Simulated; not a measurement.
Put BN in Pa-3 (No. 205): B on 8c; N on 8c. A trial structure of BN was built thus: 4-connected net, two elements alternating.

Theory: DFT PBE, scalar-relativistic, plane waves, PAW. Cutoff 420 eV, Γ-centred mesh, Gaussian smearing, no spin polarisation.

Energies over the elements count from the elements' standard structures at the same level (N₂ as a molecule), with no fitted energy shifts.

**Question.** Predict the relaxed structure.

**Answer.**

Space group Pa-3 (No. 205). a = 4.553 Å, b = 4.553 Å, c = 4.553 Å, α = 90.00°, β = 90.00°, γ = 90.00°
| atom | site | symmetry | x | y | z |
| --- | --- | --- | --- | --- | --- |
| B | 8c | .3. | 0.8393 | 0.8393 | 0.8393 |
| N | 8c | .3. | 0.6532 | 0.6532 | 0.6532 |

B has 1 N at 1.47 Å and 3 N at 1.66 Å; around N lie 1 B at 1.47 Å and 3 B at 1.66 Å. Another local minimum with the same sites may exist.

**Question.** Where does its energy lie, and is it a metal?

**Answer.** The energy over the elements is −0.558 eV/atom and the gap on the 6×6×6 mesh of the 16-atom cell is 4.00 eV. A negative formation energy is needed for stability but isn't enough: competing phases decide.

The last run used Gaussian smearing of 0.02 eV. Kohn–Sham gaps at this level usually fall short of measured ones. A later test with randomly moved atoms came back to the same energy, though modes that don't fit the test's cell weren't probed.

Wall-clock times with 16 atoms in the input, where recorded: PBE single point, 3.3 s; PBE cell relaxation (2 runs), 6.2 to 18 s each. They ran on one thread of Intel Xeon Platinum 8559C (Emerald Rapids). Launch command: `dft run input.yaml --threads 1 --pin off --max-ram 2048MiB --backend cpu --events-out ev --progress --plain --runs-dir out`. Each time covers all that its run computed. The hosts were shared with other jobs. The program was a development build.
